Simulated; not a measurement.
## What DFT gives for RbCN

```
CELL_PARAMETERS angstrom
2.89812 2.72970 0.00000
2.89812 -2.72970 0.00000
-0.30232 0.00000 -3.91115
ATOMIC_POSITIONS crystal
C 0.42600 0.42600 0.63500
N 0.58300 0.58300 0.45600
Rb 0.00000 0.00000 0.00000
```

Level: PBE, no spin polarisation; 420 eV; 7×7×7 Γ-centred mesh; fermi-dirac occupations (width 0.1 eV); the program, fixed geometry.

Task: What is the band gap?

Result: The gap is 4.63 eV, indirect (the least direct gap found is 5.47 eV).

Task: Is the cell too large or too small?

Result: The pressure is 1.3 GPa (compression positive), so with the atoms held at these fractions the cell would first expand; the forces are large, so a full relaxation may end otherwise. The principal stresses -0.7, 2.2, 2.3 GPa differ, so its shape would change too.

Task: Is it stable against the elements?

Result: -0.19 eV an atom against the elements' usual phases (free molecules for gases, crystals otherwise, with no correction for O₂ or N₂), so it is bound against them; other compounds may still compete. Relaxing would lower it.

Task: Which atom feels the largest force, and which way?

Result: The largest is on C1: 1.71 eV/Å, components (1.28, 0.00, 1.13). It makes 5° with the line to a nearest neighbour, N2 at 1.19 Å, pointing towards it.

Origin: a known structure type with other elements, at an estimated volume, so it need not be a known compound. Caveats: atoms or cell far from equilibrium.

Run time: the run behind this (3 atoms in its input) took 35 s of wall time on one thread (processor not recorded). The program was a development build.
